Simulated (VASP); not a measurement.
A run of VASP 6.6.1:

Contents of INCAR:

```
SYSTEM = MgGe2N2
  PREC = Normal
  ENCUT = 520
  EDIFF = 1E-4
  ISMEAR = 0
  SIGMA = 0.15
  LREAL = .False.
  LASPH = .True.
  NELM = 60
  ALGO = Fast
  ISIF = 3
  LWAVE = .False.
  LCHARG = .False.
  GGA = PE
  IBRION = 2
  NSW = 24
  EDIFFG = -0.08
```

KPOINTS

```
regular mesh
0
Gamma
  5 5 2
  0 0 0
```

POSCAR

```
MgGe2N2
1.0
    3.3000000000      0.0000000000      0.0000000000
   -1.6500000000      2.8578838300      0.0000000000
    0.0000000000      0.0000000000      7.7000000000
Mg Ge N
1 2 2
Direct
    0.0000000000      0.0000000000      0.0000000000
    0.3333333300      0.6666666700      0.7400000000
    0.6666666700      0.3333333300      0.2600000000
    0.6666666700      0.3333333300      0.8550000000
    0.3333333300      0.6666666700      0.1450000000
```

Potentials or basis: VASP PAW PBE potentials, release 64 (Mg, Ge_d, N).

The run is started by

```console
$ cat potpaw_PBE.64/Mg/POTCAR potpaw_PBE.64/Ge_d/POTCAR potpaw_PBE.64/N/POTCAR > POTCAR
$ mpirun -np 1 vasp_std > vasp.out
```

Hardware: 1 thread of Intel(R) Xeon(R) Platinum 8375C CPU @ 2.90GHz (Ice Lake), on a shared host.

Task: Estimate the wall time of this run.

Result: It took 64 s on 1 thread of Intel(R) Xeon(R) Platinum 8375C CPU @ 2.90GHz (Ice Lake) (shared host), peak memory 0.15 GiB. Counts: scf iterations 74, k points 10, ion steps 11.
